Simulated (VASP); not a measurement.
# Zr: self-consistent run

Zr, P-3m1 (no. 164), 2 atoms in the cell. RPBE; PAW potentials Zr_sv (PBE set).

The cell is changed on purpose: last atom moved by 0.08 Å along z, cell strained by +1.5% along z.

What the run is for: forces.

## Input

INCAR:
```
SYSTEM = Zr
GGA = RP ; ISMEAR = 2
SIGMA = 0.05 ; LWAVE = .False.
LCHARG = .False. ; ISIF = 2
PREC = Accurate ; LASPH = .True.
LREAL = .False. ; ALGO = Normal
EDIFF = 1E-8 ; NELM = 120
GGA_COMPAT = .False. ; ENCUT = 600
NBANDS = 32 ; ADDGRID = .False.
```

KPOINTS:
```
Automatic mesh
0
Gamma
  18 18 10
  0 0 0
```

POSCAR:
```
Zr
1.0
    3.2320000000      0.0000000000      0.0000000000
   -1.6160000000      2.7989941050      0.0000000000
    0.0000000000      0.0000000000      5.2242050000
Zr
2
Direct
    0.6666666700      0.3333333300      0.7500000000
    0.3333333300      0.6666666700      0.2655430300
```

Commands:
```
cat potpaw_PBE.64/Zr_sv/POTCAR > POTCAR
mpirun -np 1 vasp_std > vasp.out
```

## Result

- Pressure (GPa): 1.48
- Gap on the mesh (eV): 0.000
- Fermi level (eV): 8.937

The largest force is 0.310 eV/A.

VASP 6.6.1 took 501 s on 1 core (Intel Xeon Platinum 8375C @ 2.90GHz (Ice Lake)), a shared host.
